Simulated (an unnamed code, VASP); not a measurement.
# InSe: VASP beside the unnamed code, part 2 of 2

One calculation is typed for both programs; each brings its own data sets. How far apart do they land? The cell is taken from a series of runs on this material, whose earlier steps may have relaxed, scaled, displaced or heated it; both programs get it as it stands.

VASP 6.6.1 and the unnamed code.

So far: The starting structure; VASP: single point, PBEsol, spin-orbit coupling.

## Step 3: unnamed code: single point, PBEsol, spin-orbit coupling

Level of this step: the unnamed code beside VASP: Kohn-Sham DFT, plane waves, PBEsol, spin-orbit coupling (unnamed code).

The unnamed code runs on its fully relativistic PAW (standard-fr) files.

The same cell, functional and mesh now go to the unnamed code, which takes its cutoff from its data sets.

File input.yaml:

```yaml
crystal:
  lattice:
    - [3.9522880465, 0.0, 0.0]
    - [-1.9761440233, 3.4227818513, 0.0]
    - [0.0, 0.0, 33.9]
  atoms:
    - { symbol: In, position: [0.3333333333, 0.6666666667, 0.5406066129] }
    - { symbol: In, position: [0.3333333333, 0.6666666667, 0.4593933871] }
    - { symbol: Se, position: [0.6666666667, 0.3333333333, 0.5789270388] }
    - { symbol: Se, position: [0.6666666667, 0.3333333333, 0.4210729612] }
  periodic: [true, true, false]
kpoints:
  mp_grid: { grid: [6, 6, 1] }
  band_path:
    path:
      - [0.0, 0.0, 0.0]
      - [0.5, 0.0, 0.0]
      - [0.3333333333, 0.3333333333, 0.0]
      - [0.1, 0.1, 0.0]
    npoints: 1
hamiltonian:
  xc: pbesol
scf:
  occupations: { method: fixed }
  n_extra_bands: 10
magnetization:
  noncollinear: true
  spin_orbit: true
output:
  eigenvalues: true
  forces: true
  stress: true
```

The run is started by

```
> dft run input.yaml --threads 3 --pin off --max-ram 92160MiB --backend cuda --events-out ev --progress --plain --runs-dir out --devices 1 --max-vram 13GiB
```

Numbers of over 12 decimals in the logs are rounded to 6 here.

What it wrote:

```text
scf.n_extra_bands = 10 over 58 filled bands (N_el = 58.0): the run solves 68 bands
GPUs: using 1 of 1 available (devices: 1).
Engine: dft, x86_64-unknown-linux-gnu
Pseudopotentials: kind: paw_fr
Pseudopotential: In, paw_fr, valence charge 13, recommended cutoff 420 eV (normal), In.paw#standard-fr
Pseudopotential: Se, paw_fr, valence charge 16, recommended cutoff 420 eV (normal), Se.paw#standard-fr
Functional definition: PBEsol
  exchange = pbesol_x
  correlation = pbesol_c
non-collinear run that drives no moment, with spin-orbit: no starting moment large enough to seed its density (crystal.atoms[].spin), no starting occupations that ask for one, no magnetisation constraint and no magnetic field, so the semilocal B_xc is pinned to zero
device memory: the entry about to start is reckoned to put 7.2 GiB on a device that reports 26.0 GiB free (of which the cap on the GPU budget leaves the run 13.0 GiB)
GPU FFT provider: cuFFT
GPU libraries: cuBLAS 13.8.2, cuFFT 12.4.0, cuSOLVER 12.3.4
Crystal: 4 atoms, lattice volume = 458.593 Å³
Basis set: ecut = 420 eV, 9041 PW (Γ), exchange–correlation on 54×54×480 points (8 copies of the dense FFT grid, shifted against one another)
Bands: 68, of which v1, the nominal top of the filled ones, is band 58 counted from 1 (57 counted from 0)
Symmetry: 12 space group operations + 12 with time reversal
Magnetic group: BNS 187.210 (UNI 1440), of the structure as read, at distance tolerance 7.7e-5 Å
k-points: 7 of 36 (time reversal used)
Projection manifold: j_resolved (fully-relativistic pseudo-atomic orbitals)
Non-local potential: In, projectors of the file, l = 0: 2, l = 1: 4, l = 2: 4, l = 3: 4
Non-local potential: Se, projectors of the file, l = 0: 2, l = 1: 4, l = 2: 6, l = 3: 2
PAW form: soft (Blöchl's): semilocal exchange-correlation on the pseudo side does not see the compensation charge
PAW frozen core: In, regenerated for the run's functional, and the local potential with it (the file was generated under x = pbe(κ = 0.804, μ = 0.219515), c = pbe(β = 0.066725))
PAW frozen core: Se, regenerated for the run's functional, and the local potential with it (the file was generated under x = pbe(κ = 0.804, μ = 0.219515), c = pbe(β = 0.066725))
PAW one-centre angular grid: In, 590 points (default); XC on 64 Gauss nodes
PAW one-centre angular grid: Se, 590 points (default); XC on 96 Gauss nodes
Initial density: superposition of atomic densities (neutral atoms: chi_scale 0, normalization atom)
Initial wavefunctions: pseudopotential atomic-orbital guess
GPU buffer pool allocated for 174960 grid points (all kernels)
GPU transforms: local potential and band sums: pruned to the plane-wave sphere, on 25×27×225
Functional: x = pbesol(κ = 0.804, μ = 0.123457), c = pbesol(β = 0.046)
iter 1 solved again at ethr=3.01e-3 eV; its pass at ethr=3.10e-3 eV (dr2=1.74e0 eV) is discarded
SCF iter   1: F=—  HF=-21905.650657 eV  |F-HF|=—  |Δ(HF+E_count)|=         —  Δρ=1.48e-2  dr2=1.74e0  dr2_m=0.00e0 (ungated)  ethr=3.01e-3  |M|=0.00e0 ∫|m|=0.00e0 μB  |m|>n=0.0e0 m-floor=0.0e0 τ_xc=0.0e0  β_m=0.30  ⟨swp⟩=1.0  Hψ=2923  notcnv=0  defer=40
preconditioner: auto → Resta (q_TF=auto, 1.933 Å⁻¹)  ε∞=1.6  [insulator: Δε(μ)=1.903 eV  Ē_g=13.274 eV  n_scr=62 (ndim 8)  ℏωp=10.7 eV  f_vac=0.731  ε∞_Penn≈1.6  vacuum switching on, ρ_ref=1.3e-2 e/Å³]
spin=Noncollinear: Resta preconditioning applied to the charge; magnetization (m_x, m_y, m_z) channels mix plain (no charge-response kernel on spin).
SCF iter   2: F=—  HF=-21905.247357 eV  |F-HF|=—  |Δ(HF+E_count)|=   4.03e-1  Δρ=8.86e-3  dr2=4.19e-1  dr2_m=0.00e0 (ungated)  ethr=3.00e-3  |M|=0.00e0 ∫|m|=0.00e0 μB  |m|>n=0.0e0 m-floor=0.0e0 τ_xc=0.0e0  β_m=0.41  ⟨swp⟩=2.6  Hψ=546  notcnv=0  defer=42
SCF iter   3: F=—  HF=-21905.182243 eV  |F-HF|=—  |Δ(HF+E_count)|=   6.51e-2  Δρ=4.82e-3  dr2=8.43e-2  dr2_m=0.00e0 (ungated)  ethr=7.23e-4  |M|=0.00e0 ∫|m|=0.00e0 μB  |m|>n=0.0e0 m-floor=0.0e0 τ_xc=0.0e0  β_m=0.45  ⟨swp⟩=3.0  Hψ=877  notcnv=0  defer=42
SCF iter   4: F=—  HF=-21905.171355 eV  |F-HF|=—  |Δ(HF+E_count)|=   1.09e-2  Δρ=1.88e-3  dr2=1.06e-2  dr2_m=0.00e0 (ungated)  ethr=1.45e-4  |M|=0.00e0 ∫|m|=0.00e0 μB  |m|>n=0.0e0 m-floor=0.0e0 τ_xc=0.0e0  β_m=0.54  ⟨swp⟩=3.3  Hψ=716  notcnv=0  defer=42
SCF iter   5: F=—  HF=-21905.171562 eV  |F-HF|=—  |Δ(HF+E_count)|=   2.07e-4  Δρ=2.77e-4  dr2=4.11e-4  dr2_m=0.00e0 (ungated)  ethr=1.84e-5  |M|=0.00e0 ∫|m|=0.00e0 μB  |m|>n=0.0e0 m-floor=0.0e0 τ_xc=0.0e0  β_m=0.59  ⟨swp⟩=3.4  Hψ=881  notcnv=0  defer=42
SCF iter   6: F=—  HF=-21905.171460 eV  |F-HF|=—  |Δ(HF+E_count)|=   1.02e-4  Δρ=1.07e-4  dr2=4.23e-5  dr2_m=0.00e0 (ungated)  ethr=7.09e-7  |M|=0.00e0 ∫|m|=0.00e0 μB  |m|>n=0.0e0 m-floor=0.0e0 τ_xc=0.0e0  β_m=0.66  ⟨swp⟩=3.3  Hψ=975  notcnv=0  defer=42
SCF iter   7: F=—  HF=-21905.171476 eV  |F-HF|=—  |Δ(HF+E_count)|=   1.59e-5  Δρ=2.81e-5  dr2=3.92e-6  dr2_m=0.00e0 (ungated)  ethr=7.30e-8  |M|=0.00e0 ∫|m|=0.00e0 μB  |m|>n=0.0e0 m-floor=0.0e0 τ_xc=0.0e0  β_m=0.82  ⟨swp⟩=2.4  Hψ=795  notcnv=0  defer=42
SCF iter   8: F=-21905.171479 eV  HF=-21905.171479 eV  |F-HF|=5.50e-8  |Δ(HF+E_count)|=   3.39e-6  Δρ=4.78e-6  dr2=7.35e-8  dr2_m=0.00e0 (ungated)  ethr=1.72e-10  |M|=0.00e0 ∫|m|=0.00e0 μB  |m|>n=0.0e0 m-floor=0.0e0 τ_xc=0.0e0  ⟨swp⟩=24.3  Hψ=3904  notcnv=0
SCF 1 converged in 8 iterations: F = -21905.171479 eV  dr2 = 7.35e-8
  greatest PAW one-centre occupation: 0.999 electrons in one spin orbital (limit 2), on the Se atom at site 3 (counted from 0), in its partial waves of l = 2
concurrent solve slots: 2 of 3 are kept, ahead of what memory takes: no pass of the eigensolver takes more rounds on 2
device memory: the entry about to start is reckoned to put 3.1 GiB on a device that reports 26.0 GiB free (of which the cap on the GPU budget leaves the run 13.0 GiB)
NSCF: frozen V_eff on 4 k-points
SCF converged after 8 iterations
Magnetization: |M| = 0.0000 μB,  M = (+0.0000, +0.0000, +0.0000) μB
Absolute magnetization: 0.0000 μB (∫|m|)
  site 0: m = (+0.0000, +0.0000, +0.0000) μB, |m| = 0.0000 μB  (R = 1.08 Å)
  site 1: m = (+0.0000, +0.0000, +0.0000) μB, |m| = 0.0000 μB  (R = 1.08 Å)
  site 2: m = (+0.0000, +0.0000, +0.0000) μB, |m| = 0.0000 μB  (R = 1.08 Å)
  site 3: m = (+0.0000, +0.0000, +0.0000) μB, |m| = 0.0000 μB  (R = 1.08 Å)
Free energy (F): -21905.171479 eV
Harris-Foulkes:  -21905.171479 eV  (|F-HF|=5.50e-8)
Internal energy: -21905.171479 eV  (E = F + TS)
E sigma→0 (E₀):  -21905.171479 eV
Fermi energy:    -6.019701 eV
--- Per-component energies (eV) ---
  E_band       = -1636.106289
  E_kinetic    = 724.541603
  E_local      = -140569.661124  (includes V_loc(G=0)·N_el)
  E_nonlocal   = -447.958309
  E_hartree    = 69611.767287
  E_xc         = -633.414703
  E_vxc        = -395.510586  (∫ρ·V_xc dr)
  E_paw        = -11909.087211  (= ΣΔE_a)
  E_vpaw       = -171.055725  (= ΣTr[D̂ρ^β])
  E_aug_tail   = -0.001147  (compensation charges beyond the density's cutoff)
  E_ewald      = 61316.139662
  E_core_change = 2.502464  (= ΣΔE_core)
  E_smearing   = -0.000000  (= −TS)
  E_closure    = -0.000000  (closes the sum)
  Σ components = -21905.171479   (vs F -21905.171479, Δ=0.00e0)
--- Forces (eV/Å), atoms counted from 1 ---
  atom   1  In     0.00000000    -0.00000000     0.02928224
  atom   2  In     0.00000000    -0.00000000    -0.02928224
  atom   3  Se    -0.00000000     0.00000000     0.05690453
  atom   4  Se    -0.00000000     0.00000000    -0.05690453
  max |Σ_I F_I| component: 1.04e-17 eV/Å
--- 2D stress c σ (N/m, compression-positive) ---
        0.960338       0.000000       0.000000
        0.000000       0.960338       0.000000
        0.000000       0.000000       0.000000
  P = ½ c Tr σ = 0.9603 N/m
--- Band table (eV; the first three rows and the last of 7) ---
  k-point 0: bands = [... 54 lower, -6.1444, -6.1444, -6.0425, -6.0425, -4.2101, -4.2101, -3.0525, -3.0525, ... 6 higher]
  k-point 1: bands = [... 54 lower, -6.6030, -6.6030, -6.0197, -6.0197, -3.2520, -3.2520, -2.4213, -2.4213, ... 6 higher]
  k-point 2: bands = [... 54 lower, -7.1050, -7.1050, -6.3547, -6.3547, -3.5244, -3.5244, -3.2010, -3.2010, ... 6 higher]
  k-point 6: bands = [... 54 lower, -7.3541, -7.2975, -7.1811, -7.0884, -3.5502, -3.5275, -2.7906, -2.6569, ... 6 higher]
  ° read free of the cell's end (the report's vacuum.weakly_bound_levels)
```

The job ended after 12 s (1 × NVIDIA H100 80GB HBM3 (shared by up to 6 runs) with 3 threads of AMD EPYC 7R13 (Zen 3), shared host; peak memory 1.2 GiB).

## Step 4: Side by side

Known differences besides the potentials themselves: spin-orbit coupling enters by fully relativistic files in the unnamed code and inside the spheres in VASP; fixed occupations in the unnamed code, narrow Gaussian smearing in VASP; the unnamed code cuts the interaction across the vacuum, VASP repeats the sheet with a dipole correction (LDIPOL); the data sets hold 58 valence electrons in the unnamed code (on its fully relativistic PAW (standard-fr) files) and 38 in VASP; the cutoff is 420 eV in the unnamed code and 400 eV in VASP; the unnamed code makes its cores anew for this functional, VASP keeps those of its PBE data sets. Total energies have different zeros and are not compared.

The two programs side by side:

```
              quantity  unnamed  VASP  difference
gap on the k mesh (eV)   1.810  1.799      +0.011
```

Forces (eV/Å; atoms numbered as in POSCAR):

| atom | unnamed code x, y, z | VASP x, y, z |
| --- | --- | --- |
| In1 | 0.000, 0.000, 0.029 | 0.000, 0.000, 0.008 |
| In2 | 0.000, 0.000, -0.029 | 0.000, 0.000, -0.008 |
| Se3 | 0.000, 0.000, 0.057 | 0.000, 0.000, 0.082 |
| Se4 | 0.000, 0.000, -0.057 | 0.000, 0.000, -0.082 |

The forces differ by 13 meV/Å r.m.s., which is 39.9 % of the r.m.s. force of 0.034 eV/Å (both taken over all components). A gap on the mesh is an upper bound, since the band edges may lie between its points. Where the cell holds vacuum, a pressure given here is an average over it and none of the material.

## Step 5: Other set-ups

Further runs change the set-up of one program: the unnamed code's method, potentials or start, or VASP's data sets, cutoff or form of LDA. The table gives the unnamed code less VASP for each quantity, since a change that brings one quantity closer may part another.

```
                                                           run  r.m.s. force difference (meV/Å)  gap on the k mesh (eV)
                                                      as above                               13                   0.011
VASP with the data sets In_sv_GW and Se and a cutoff of 520 eV                               13                   0.010
```

## Step 6: What came out

| Property | Result |
| --- | --- |
| r.m.s. force difference (single point, PBEsol, spin-orbit coupling) | 13 meV/Å |

**Reading.** The r.m.s. force difference is 13 meV/Å (single point, PBEsol, spin-orbit coupling), beyond the 12 meV/Å picked in this series as the mark of a large difference. The data sets hold unlike numbers of valence electrons (58 in the unnamed code and 38 in VASP), so part of the differences may come from the potentials. For single point, PBEsol, spin-orbit coupling, no further run moves any of the tabulated differences by more than a quarter of its size. How closely two codes agree says nothing of how well the functional describes the real material.

[Lines on the potential files, build, host, timing and source positions are cut from VASP's logs without a mark.]

[Logs are printed without paths, hosts, clocks, repeated set-up lines and the standing remarks that a program may print on its own settings, such as how far it seeks lower states.]

[Hosts, paths, dates, database ids (printed as entryN), source tags and the programs' standing remarks are cut or masked in the printed files.]

[VASP runs that did not converge can be left out without a line of their own.]
